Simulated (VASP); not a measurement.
# GaN (Cmc2_1) in VASP: a series of runs

Runs on GaN. Level: PBE. Tasks: relaxation of cell and atoms, electrostatic potential.

All numbers are computed with VASP 6.6.1; they aren't measurements. Logs are shortened: lines on timing, memory, paths and dates and some standing lists are left out, and cuts for length are marked.

## 1. Starting point

Symmetry: Cmc2_1, No. 36, orthorhombic system. The conventional cell has a = 3.087 Å, b = 5.765 Å, c = 5.000 Å, α = 90.00°, β = 90.00°, γ = 90.00°. Around Ga (site symmetry m) lie 4 N at 1.89 to 2.02 Å. N (site symmetry m) is surrounded by 4 Ga at 1.89 to 2.02 Å.

The cell was built by a generator and isn't the measured one.

## 2. Relaxation of cell and atoms, PBE

The input, INCAR:

```
SYSTEM = GaN
  PREC = Accurate
  ENCUT = 600
  EDIFF = 1E-6
  ISMEAR = 0
  SIGMA = 0.02
  LREAL = .FALSE.
  LASPH = .TRUE.
  NELM = 60
  ALGO = Normal
  ISIF = 3
  LWAVE = .FALSE.
  LCHARG = .FALSE.
  GGA = PE
  IBRION = 2
  NSW = 40
  EDIFFG = -0.02
  LATTICE_CONSTRAINTS = .FALSE. .FALSE. .TRUE.
  KPAR = 8
```

The input, KPOINTS:

```
Automatic mesh
0
G
  8 5 4
  0 0 0
```

The input, POSCAR:

```
GaN
1.0
    3.0865822896      0.0000000000      0.0000000000
    0.0000000000      5.0002633091      0.0000000000
    0.0000000000      0.0000000000      5.7653134773
Ga N
4 4
Direct
    0.0000000000      0.0000000000      0.3333333333
    0.5000000000      0.0000000000      0.8333333333
    0.5000000000      0.5000000000      0.1666666667
    0.0000000000      0.5000000000      0.6666666667
    0.0000000000      0.6220000000      0.3333333333
    0.5000000000      0.6220000000      0.8333333333
    0.5000000000      0.1220000000      0.1666666667
    0.0000000000      0.1220000000      0.6666666667
```

Potentials or basis: VASP PAW PBE potentials, release 64 (Ga_d, N).

Started as:

```
cat potpaw_PBE.64/Ga_d/POTCAR potpaw_PBE.64/N/POTCAR > POTCAR
mpirun -np 8 vasp_std > vasp.out
```

OUTCAR:

```text
SYSTEM = GaN
   PREC = Accurate
   ENCUT = 600
   EDIFF = 1E-6
   ISMEAR = 0
   LREAL = .FALSE.
   LASPH = .TRUE.
   NELM = 60
   ISIF = 3
   GGA = PE
   IBRION = 2
   NSW = 40
   EDIFFG = -0.02

 ion  position               nearest neighbor table
   1  0.000  0.000  0.333-   5 1.89   7 1.92   7 1.92   8 2.02
   2  0.500  0.000  0.833-   6 1.89   8 1.92   8 1.92   7 2.02
   3  0.500  0.500  0.167-   7 1.89   5 1.92   5 1.92   6 2.02
   4  0.000  0.500  0.667-   8 1.89   6 1.92   6 1.92   5 2.02
   5  0.000  0.622  0.333-   1 1.89   3 1.92   3 1.92   4 2.02
   6  0.500  0.622  0.833-   2 1.89   4 1.92   4 1.92   3 2.02
   7  0.500  0.122  0.167-   3 1.89   1 1.92   1 1.92   2 2.02
   8  0.000  0.122  0.667-   4 1.89   2 1.92   2 1.92   1 2.02

  LATTYP: Found a simple orthorhombic cell.
 ALAT       =     3.0865822896
 B/A-ratio  =     1.6200000000
 C/A-ratio  =     1.8678632016

  Lattice vectors:

 A1 = (   3.0865822896,   0.0000000000,   0.0000000000)
 A2 = (   0.0000000000,   5.0002633091,   0.0000000000)
 A3 = (   0.0000000000,   0.0000000000,   5.7653134773)

Analysis of symmetry for initial positions (statically):
=====================================================================
 Subroutine PRICEL returns following result:

  LATTYP: Found a base centered orthorhombic cell.
 ALAT       =     3.0865822896
 B/A-ratio  =     1.8678632016
 C/A-ratio  =     1.6200000000

  Lattice vectors:

 A1 = (   1.5432911448,   0.0000000000,   2.8826567387)
 A2 = (   1.5432911448,   0.0000000000,  -2.8826567387)
 A3 = (   0.0000000000,   5.0002633091,   0.0000000000)

   2 primitive cells build up your supercell.

 Routine SETGRP: Setting up the symmetry group for a
 simple orthorhombic supercell.

 Subroutine GETGRP returns: Found  4 space group operations
 (whereof  2 operations were pure point group operations)
 out of a pool of  8 trial point group operations.

The static configuration has the point symmetry C_1h.
 The point group associated with its full space group is C_2v.

Analysis of symmetry for dynamics (positions and initial velocities):
=====================================================================
 Subroutine PRICEL returns following result:

  LATTYP: Found a base centered orthorhombic cell.
 ALAT       =     3.0865822896
 B/A-ratio  =     1.8678632016
 C/A-ratio  =     1.6200000000

  Lattice vectors:

 A1 = (   1.5432911448,   0.0000000000,   2.8826567387)
 A2 = (   1.5432911448,   0.0000000000,  -2.8826567387)
 A3 = (   0.0000000000,   5.0002633091,   0.0000000000)

   2 primitive cells build up your supercell.

 Routine SETGRP: Setting up the symmetry group for a
 simple orthorhombic supercell.

 Subroutine GETGRP returns: Found  4 space group operations
 (whereof  2 operations were pure point group operations)
 out of a pool of  8 trial point group operations.

The dynamic configuration has the point symmetry C_1h.
 The point group associated with its full space group is C_2v.

 Subroutine INISYM returns: Found  4 space group operations
 (whereof  2 operations are pure point group operations),
 and found     2 'primitive' translations

----------------------------------------------------------------------------------------

                                     Primitive cell

  volume of cell :      44.4901

  direct lattice vectors                    reciprocal lattice vectors
     1.543291145  0.000000000  2.882656739     0.323982938  0.000000000  0.173451106
     1.543291145  0.000000000 -2.882656739     0.323982938  0.000000000 -0.173451106
     0.000000000  5.000263309  0.000000000     0.000000000  0.199989468  0.000000000

  length of vectors
     3.269779416  3.269779416  5.000263309     0.367491810  0.367491810  0.199989468

  position of ions in fractional coordinates (direct lattice)
     0.333333333  0.666666667  0.000000000
     0.666666667  0.333333333  0.500000000
     0.333333333  0.666666667  0.622000000
     0.666666667  0.333333333  0.122000000

  ion indices of the primitive-cell ions
   primitive index   ion index
                 1           1
                 2           4
                 3           5
                 4           8

----------------------------------------------------------------------------------------

 KPOINTS: Automatic mesh

Automatic generation of k-mesh.
 Grid dimensions read from file:
 generate k-points for:    8    5    4

 Generating k-lattice:

  Cartesian coordinates                     Fractional coordinates (reciprocal lattice)
     0.040497867  0.000000000  0.000000000     0.125000000  0.000000000  0.000000000
     0.000000000  0.039997894  0.000000000     0.000000000  0.200000000  0.000000000
     0.000000000  0.000000000  0.043362777     0.000000000  0.000000000  0.250000000

  Length of vectors
     0.040497867  0.039997894  0.043362777

  Shift w.r.t. Gamma in fractional coordinates (k-lattice)
     0.000000000  0.000000000  0.000000000

 Subroutine IBZKPT returns following result:
 ===========================================

 Found     45 irreducible k-points:

 Following reciprocal coordinates:
            Coordinates               Weight
  0.000000  0.000000  0.000000      1.000000
  0.125000  0.000000  0.000000      2.000000
  0.250000  0.000000  0.000000      2.000000
  0.375000  0.000000  0.000000      2.000000
  0.500000  0.000000  0.000000      1.000000
  0.000000  0.200000  0.000000      2.000000
[... 16 lines left out ...]
  0.250000  0.200000  0.250000      8.000000
  0.375000  0.200000  0.250000      8.000000
 [... further k-points ...]
   k-points           NKPTS =     45   k-points in BZ     NKDIM =     45   number of bands    NBANDS=     43
   number of dos      NEDOS =    301   number of ions     NIONS =      8
   total plane-waves  NPLWV =  53760
   dimension x,y,z NGX =    28 NGY =   40 NGZ =   48
   dimension x,y,z NGXF=    56 NGYF=   80 NGZF=   96
   ions per type =               4   4
   NGX,Y,Z   is equivalent  to a cutoff of  15.08, 13.30, 13.84 a.u.
   NGXF,Y,Z  is equivalent  to a cutoff of  30.16, 26.60, 27.68 a.u.
 SYSTEM =  GaN
   PREC   = accura    normal or accurate (medium, high low for compatibility)
   ISTART =      0    job   : 0-new  1-cont  2-samecut
   ICHARG =      2    charge: 1-file 2-atom 10-const
   ISPIN  =      1    spin polarized calculation?
   LNONCOLLINEAR =      F non collinear calculations
   LSORBIT =      F    spin-orbit coupling
   LASPH  =      T    aspherical Exc in radial PAW
   ENCUT  =  600.0 eV  44.10 Ry    6.64 a.u.   6.16  9.99 11.51*2*pi/ulx,y,z
   NELM   =     60;   NELMIN=  2; NELMDL= -5     # of ELM steps
   EDIFF  = 0.1E-05   stopping-criterion for ELM
   LREAL  =      F    real-space projection
   EDIFFG = -.2E-01   stopping-criterion for IOM
   NSW    =     40    number of steps for IOM
   IBRION =      2    ionic relax: 0-MD 1-quasi-New 2-CG
   NFREE  =      1    steps in history (QN), initial steepest desc. (CG)
   ISIF   =      3    stress and relaxation
   ISYM   =      2    0-nonsym 1-usesym 2-fastsym
   POTIM  = 0.5000    time-step for ionic-motion
   TEBEG  =    0.0;   TEEND  =   0.0 temperature during run
   PSTRESS=    0.0 pullay stress
   NELECT =      72.0000    total number of electrons
   NUPDOWN=      -1.0000    fix difference up-down
   EMIN   =  10.00;   EMAX   =-10.00  energy-range for DOS
   EFERMI =   0.00;   METHOD = LEGACY
   ISMEAR =     0;   SIGMA  =   0.02  broadening in eV -4-tet -1-fermi 0-gaus
   EFERMI_NEDOS =   21; number of points for ismear=-14 and -15
   IALGO  =     38    algorithm
   IMIX   =      4    mixing-type and parameters
     AMIX     =   0.40;   BMIX     =  1.00
     AMIX_MAG =   1.60;   BMIX_MAG =  1.00
  volume/ion in A,a.u.               =      11.12        75.06
  Fermi-wavevector in a.u.,A,eV,Ry     =   1.525531  2.882836 31.664099  2.327246
  Thomas-Fermi vector in A             =   2.633689
   LORBIT       =      0    0 simple, 1 ext, 2 COOP (PROOUT), +10 PAW based schemes
   GGA     = PE    functional components
   LHFCALC =     F    Hartree Fock is set to
   AEXX    =    0.0000 exact exchange contribution
   IVDW    =     0    specifies the selected vdW correction
   LEPSILON=     F    determine dielectric tensor
   LRPA    =     F    only Hartree local field effects (RPA)
 conjugate gradient relaxation of ions
 non-spin polarized calculation
 Gauss-broadening in eV      SIGMA  =   0.02
  energy-cutoff  :      600.00
  volume of cell :       88.98
 maximum number of plane-waves:      2998
 NGX is ok and might be reduce to    28
   NGX = 13   NGY = 19   NGZ = 23

--------------------------------------- Ionic step        1  -------------------------------------------

 number of electron      72.0000003 magnetization

 Free energy of the ion-electron system (eV)
  ---------------------------------------------------
  ext. energy  EPLUGINS =         0.00000000
  ---------------------------------------------------
  free energy    TOTEN  =       -48.11596159 eV

  energy without entropy =      -48.11596159  energy(sigma->0) =      -48.11596159

------------------------ aborting loop because EDIFF is reached ----------------------------------------

  FORCE on cell =-STRESS in cart. coord.  units (eV):
  Direction    XX          YY          ZZ          XY          YZ          ZX
  --------------------------------------------------------------------------------------
  -------------------------------------------------------------------------------------
  Total        9.9129533     12.6595647     -2.9668013      0.0000000      0.0000000      0.0000000
  in kB      178.4925032    227.9479512    -53.4201840      0.0000000      0.0000000      0.0000000
  external PRESSURE =     117.6734235 kB  Pullay stress =       0.0000000 kB
[... 107 lines left out ...]
  FREE ENERGIE OF THE ION-ELECTRON SYSTEM (eV)
  ---------------------------------------------------
  free  energy   TOTEN  =       -48.2153309895 eV

  energy  without entropy=      -48.2153309895  energy(sigma->0) =      -48.21533099

[... ionic steps 4 to 7 ...]

--------------------------------------- Ionic step        8  -------------------------------------------

 number of electron      71.9999981 magnetization

------------------------ aborting loop because EDIFF is reached ----------------------------------------

  FORCE on cell =-STRESS in cart. coord.  units (eV):
  Direction    XX          YY          ZZ          XY          YZ          ZX
  --------------------------------------------------------------------------------------
  -------------------------------------------------------------------------------------
  Total        8.7905243     10.3344059     -0.0523399      0.0000000      0.0000000      0.0000000
  in kB      159.1223927    187.0690924     -0.9474352      0.0000000      0.0000000      0.0000000
  external PRESSURE =     115.0813500 kB  Pullay stress =       0.0000000 kB
[... 69 lines left out ...]
  energy  without entropy=      -48.2233205390  energy(sigma->0) =      -48.22332054

--------------------------------------- Ionic step       10  -------------------------------------------

 number of electron      71.9999990 magnetization

 Free energy of the ion-electron system (eV)
  ---------------------------------------------------
  ext. energy  EPLUGINS =         0.00000000
  ---------------------------------------------------
  free energy    TOTEN  =       -48.22341650 eV

  energy without entropy =      -48.22341650  energy(sigma->0) =      -48.22341650

 E-fermi :   5.9251     XC(G=0): -11.8452

 val. band max:        5.8256709828   @ k =   0.0000   0.0000   0.0000
 cond. band min:       7.7887496715   @ k =   0.0000   0.0000   0.0000
 fundamental gap:      1.9630786886
 Fermi energy:         5.9250778151

 k-point     1 :       0.0000    0.0000    0.0000
  band No.  band energies     occupation
      1     -10.5753      2.00000
      2      -9.5928      2.00000
      3      -9.5366      2.00000
      4      -9.3704      2.00000
      5      -7.8149      2.00000
      6      -7.7965      2.00000
[... 1093 lines left out ...]
     42      12.9850      0.00000
     43      13.9361      0.00000

 [... further k-points ...]

------------------------ aborting loop because EDIFF is reached ----------------------------------------

  FORCE on cell =-STRESS in cart. coord.  units (eV):
  Direction    XX          YY          ZZ          XY          YZ          ZX
  --------------------------------------------------------------------------------------
  -------------------------------------------------------------------------------------
  Total        8.7131594     10.4573470     -0.0406527      0.0000000      0.0000000      0.0000000
  in kB      157.7446414    189.3217356     -0.7359834      0.0000000      0.0000000      0.0000000
  external PRESSURE =     115.4434645 kB  Pullay stress =       0.0000000 kB
[... 23 lines left out ...]
  FREE ENERGIE OF THE ION-ELECTRON SYSTEM (eV)
  ---------------------------------------------------
  free  energy   TOTEN  =       -48.2234164991 eV

  energy  without entropy=      -48.2234164991  energy(sigma->0) =      -48.22341650

 reached required accuracy - stopping structural energy minimisation
```

Wall time 1.8 min (8 MPI ranks of AMD EPYC 9R45 (Zen 5), shared host); peak memory 0.34 GiB.

Results:

| Quantity | Value |
| --- | --- |
| Free energy | -48.2234 eV |
| Relaxed volume | 11.06 Å³/atom |
| Relaxed cell | a = 3.087 Å, b = 5.000 Å, c = 5.734 Å, α = 90.00°, β = 90.00°, γ = 90.00° |
| Space group after relaxing (to 0.05 Å) | Cmc2_1 (No. 36) |
| Energy gained by relaxing | 13.4 meV/atom |
| Ionic steps | 10 |
| Pressure after relaxing | 11.5 GPa |
| Largest force after relaxing | 0.007 eV/Å |
| Band gap on the k mesh | 1.96 eV |

Forces in eV/Å, atoms in the order of the input:
```
Ga   0.000  0.006  0.001
Ga   0.000  0.006  0.001
Ga   0.000  0.006 -0.001
Ga   0.000  0.006 -0.001
N    0.000 -0.006  0.003
N    0.000 -0.006  0.003
N    0.000 -0.006 -0.003
N    0.000 -0.006 -0.003
```

Stress tensor (GPa, compression positive):
```
15.77  0.00  0.00
 0.00 18.93  0.00
 0.00  0.00 -0.07
```

The path:
| step | energy change (eV) | largest force (eV/Å) | pressure (GPa) | volume (Å³) |
| --- | --- | --- | --- | --- |
| 1 | 0.0000 | 0.7931 | 11.77 | 88.98 |
| 2 | -0.0790 | 0.2915 | 14.15 | 87.39 |
| 3 | -0.0994 | 0.1286 | 13.34 | 87.86 |
| 4 | -0.1061 | 0.0425 | 11.76 | 88.43 |
| 5 | -0.1062 | 0.0505 | 11.62 | 88.47 |
| 6 | -0.1066 | 0.0266 | 11.50 | 88.51 |
| 7 | -0.1067 | 0.0429 | 11.43 | 88.54 |
| 8 | -0.1070 | 0.0307 | 11.51 | 88.51 |
| 9 | -0.1074 | 0.0204 | 11.66 | 88.45 |
| 10 | -0.1075 | 0.0070 | 11.54 | 88.50 |

Final structure:
```
CELL_PARAMETERS angstrom
3.08658 0.00000 0.00000
0.00000 5.00026 0.00000
0.00000 0.00000 5.73404
ATOMIC_POSITIONS crystal
Ga 0.00000 0.00331 0.33553
Ga 0.50000 0.00331 0.83553
Ga 0.50000 0.50331 0.16447
Ga 0.00000 0.50331 0.66447
N 0.00000 0.61869 0.34005
N 0.50000 0.61869 0.84005
N 0.50000 0.11869 0.15995
N 0.00000 0.11869 0.65995
```

As with any semilocal functional, this PBE gap is likely too small.

[end of part 1 of 2]
